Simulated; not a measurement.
# Cu started on a Ti site and an O vacancy, 3.49 Å apart on the ideal sites in rutile TiO2, 71 atoms, charge −1

All numbers come from an electronic-structure code (PAW, plane waves, no spin–orbit coupling) at the single k point (¼, ¼, ¼) without its symmetry partners. The atoms were relaxed with PBEsol in a fixed cell; other functionals are single points on those atoms unless said otherwise. The valence top and gap of the host come from its small cell on a dense mesh, with the band extrema sought between the mesh points, lined up by the mean potential, PBEsol gap 1.87 eV, HSE06 gap 3.40 eV, r²SCAN gap 2.24 eV. The charge correction uses an assumed dielectric constant of 100.

Cell: a = 9.183 Å, b = 9.183 Å, c = 8.817 Å, α = 90.00°, β = 90.00°, γ = 90.00°.

Nearest atoms after relaxation, from the placed atom (for vacancies from the middle of the vacant sites): O at 2.01 Å, O at 2.01 Å, O at 2.08 Å, O at 2.08 Å, O at 2.11 Å, O at 2.12 Å, Ti at 2.88 Å, Ti at 2.89 Å.

Chemical potentials μ are those of reference phases of the elements at zero temperature by the same functional (the usual solids, diamond for C, grey Sn, and the molecules H2, N2, O2, F2, Cl2, Br2 and S8).

```tsv
functional	E(defect) − E(host) − Σ nμ + q·E_VBM (eV)	monopole (eV)	alignment (eV)	formation energy at E_F = VBM (eV)	moment (μB)	wall time, shared host
PBEsol	12.06	0.02	0.17	12.25	0 (no spin)	44 s on NVIDIA H100 (relaxation)
HSE06	13.75	0.02	0.20	13.97	0 (no spin)	62 s on NVIDIA H100
r²SCAN	13.01	0.02	0.18	13.21	0 (no spin)	21 s on NVIDIA H100
```

HSE06 one-electron levels near the gap (the ten most localised at most), from the host's valence top, not corrected for the charge's images:

```tsv
level (eV)	spin	filling	atoms sharing it	element of the atom with most weight
-0.19	both	2.00	45.5	spread
0.85	both	2.00	1.3	Cu
0.94	both	2.00	1.4	Cu
1.01	both	2.00	1.4	Cu
2.11	both	2.00	2.1	Cu
2.26	both	2.00	2.2	Cu
3.58	both	0.00	18.8	Ti
3.64	both	0.00	22.0	spread
```

r²SCAN one-electron levels near the gap (the ten most localised at most), from the host's valence top, not corrected for the charge's images:

```tsv
level (eV)	spin	filling	atoms sharing it	element of the atom with most weight
-0.19	both	2.00	45.6	spread
0.63	both	2.00	1.3	Cu
0.78	both	2.00	1.4	Cu
0.83	both	2.00	1.4	Cu
1.78	both	2.00	2.3	Cu
1.85	both	2.00	2.4	Cu
2.41	both	0.00	16.7	Ti
2.47	both	0.00	23.0	spread
```

All elements are taken at their own reference at once; growth conditions shift these energies, within the limits that competing phases set.

The runs had no spin; a d shell or close levels can favour a state with a moment.

One k point and a cell of this size can leave errors of several tenths of an eV in such numbers.

The five filled, strongly Cu-centred levels in the gap point to a complete d shell, so the complex is best read as Cu(I). The electron count agrees: Cu(I) in place of Ti(IV) lacks three electrons, the oxygen vacancy returns two, and the added charge supplies the last. No filled Ti-centred level appears in the gap, which suggests that the vacancy's electrons have passed to copper rather than reducing titanium.

Both HSE06 and r²SCAN place three d levels below two others, the pattern of a roughly octahedral ligand field. The upper pair is somewhat more delocalised, as expected for σ-antibonding mixing with O 2p. The large formation energies largely reflect the cost of taking titanium out of a strongly bonded oxide and into the metal. For this negative charge they fall as the Fermi level rises, and their increase from PBEsol through r²SCAN to HSE06 probably stems partly from a deeper valence top. With neither the separate defects nor other charge states computed, pair binding and charge-transition levels remain open.
